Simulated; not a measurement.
## Trial structures of Na₄TmSb: starts and ends

Level of theory: DFT PBE, scalar-relativistic, plane waves, PAW, and for the lanthanide a 4f-in-core norm-conserving potential. Settings: cutoff 690 eV, Γ-centred meshes spaced at most about 0.3 Å⁻¹, and about 0.25 Å⁻¹ or finer for metals (2π included), Gaussian smearing. No spin polarisation in the final relaxations.

Each guess was relaxed in cell and atoms at zero pressure, within the symmetry of its start. These are static total energies at zero pressure. Coordination counts Na or Tm atoms around Sb (for each partner element, those within 1.25 times its shortest distance or 1.15 times the sum of covalent radii, where it is the nearest in units of that sum or under 1.3; a plus sign parts groups by distance over the sum of covalent radii).

```json
{"guess": "1", "made from": "DyInPt4 type", "start group": "F-43m", "V start (Å³/atom)": "21.9", "end group": "F-43m", "V end (Å³/atom)": "29.0", "coordination at the end": "Sb 16", "gap on mesh (eV)": "0", "E over the lowest end (meV/atom)": "266"}
{"guess": "2", "made from": "TiCrB4 type", "start group": "P6/mmm", "V start (Å³/atom)": "19.3", "end group": "P6/mmm", "V end (Å³/atom)": "28.6", "coordination at the end": "Sb 2+12", "gap on mesh (eV)": "0", "E over the lowest end (meV/atom)": "0"}
{"guess": "3", "made from": "CaSnF4 type", "start group": "P4/mmm", "V start (Å³/atom)": "21.3", "end group": "P4/mmm", "V end (Å³/atom)": "39.7", "coordination at the end": "Sb 8", "gap on mesh (eV)": "0", "E over the lowest end (meV/atom)": "404"}
{"guess": "4", "made from": "random cell", "start group": "P4/mmm", "V start (Å³/atom)": "25.0", "end group": "?", "V end (Å³/atom)": "?", "coordination at the end": "?", "gap on mesh (eV)": "?", "E over the lowest end (meV/atom)": "?"}
```

Guess 4 as it starts:

```
Na Tm Sb
1.0
     6.31704    0.00000    0.00000
     0.00000    6.31704    0.00000
     0.00000    0.00000    3.75396
Na Tm Sb
4 1 1
Direct
  0.27195 0.27195 0.50000
  0.72805 0.72805 0.50000
  0.27195 0.72805 0.50000
  0.72805 0.27195 0.50000
  0.00000 0.00000 0.50000
  0.50000 0.50000 0.50000
```

**Question.** Predict the end of this guess and its energy over the lowest end.

**Answer.** It ends in space group P4/mmm (No. 123), with a = 9.182 Å, c = 3.255 Å, 45.7 Å³/atom and no gap. It lies 0.51 eV/atom over the lowest end, above guess 3 and so the highest of the set. Counting Na or Tm atoms around Sb, this end has Sb 4 and the lowest (guess 2) has Sb 2+12.

Space group P4/mmm (No. 123). a = 9.182 Å, b = 9.182 Å, c = 3.255 Å, α = 90.00°, β = 90.00°, γ = 90.00°
| atom | site | symmetry | x | y | z |
| --- | --- | --- | --- | --- | --- |
| Na | 4k | m.2m | 0.2667 | 0.2667 | 0.5000 |
| Tm | 1b | 4/mmm | 0.0000 | 0.0000 | 0.5000 |
| Sb | 1d | 4/mmm | 0.5000 | 0.5000 | 0.5000 |

Energies over the elements count from the elements' standard structures at the same level, with no fitted energy shifts.

**Question.** Is the lowest end bound against the elements?

**Answer.** Yes: its formation energy is −0.12 eV/atom. A negative formation energy is needed for stability but isn't enough: competing phases decide.

Spin–orbit coupling, which can matter for Sb, is left out. Cells relaxed within their symmetry can be saddle points. A lower structure may well exist outside this small set. Some types were kept out of the candidates beforehand, so the set may lack a known form.

The lanthanide is trivalent by construction, without f bands, f moments or other valences. The reference runs of the other elements, and any phases without the lanthanide, used 420 eV, which shifts energies against them by under 10 meV/atom. The lanthanide's reference is the lowest of its hcp, dhcp and fcc cells.

Time and hardware: 4 of the runs behind this (PBE cell relaxation; inputs of 6 atoms) needed 77 s to 4.4 min of wall time each, on one thread of Arm Neoverse V1. Launch command: `dft run input.yaml --threads 1 --pin off --max-ram 2560MiB --backend cpu --events-out ev --progress --plain --runs-dir out`. The hosts were shared, and the program was a development build.
